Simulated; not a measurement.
# Structures of W2O: which is lowest?

Plane-wave DFT with scalar-relativistic PAW potentials, cutoff 420 eV, Γ-centred meshes chosen by cell and gap, Gaussian smearing with energies taken to zero width. Every cell was relaxed (cell and atoms) in a run of its own, within the symmetry of its start. Functional: PBE.

Relaxed structures (starts from databases or built by putting these elements on another compound's sites):
A. R-3m, 3 atoms in the computed cell, a = 2.982 Å, c = 15.048 Å; sites (symmetry × multiplicity) W 3m × 6, O -3m × 3; start: built
B. I4/mcm, 6 atoms in the computed cell, a = 5.544 Å, c = 4.935 Å; sites (symmetry × multiplicity) W m.2m × 8, O 422 × 4; start: built

Question: Rank them by energy. Could pressure change the order?

Answer:
| structure | group | E − E(lowest) (meV/atom) | V (Å³/atom) | gap on mesh (eV) |
| --- | --- | --- | --- | --- |
| A | R-3m | 0.0 | 12.88 | 0.00 |
| B | I4/mcm | 590 | 12.64 | 0.00 |

A is lowest, 590 meV/atom under B. The two lowest differ in volume by under 3 %, too little for a first-order estimate of what pressure does to that pair (other pairs aren't weighed here); with rigid cells even 3 % in favour of the higher one would need about 245 GPa. Other structures may lie lower than all of these, and vibrations aren't counted.

Spin-orbit coupling is left out, which matters for the bands of heavy elements. Spin polarisation was left out, and a magnetic state may lie lower.

Of two timed runs behind this (PBE cell relaxation; inputs of 3 to 6 atoms), the shorter took 2.8 min of wall time and the longer 3.6 min, on one thread of Intel Xeon Platinum 8259CL (Skylake/Cascade Lake). Launch command: `dft run input.yaml --threads 1 --pin off --max-ram 2560MiB --backend cpu --events-out ev --progress --plain --runs-dir out`. The hosts were shared, and the program was a development build.
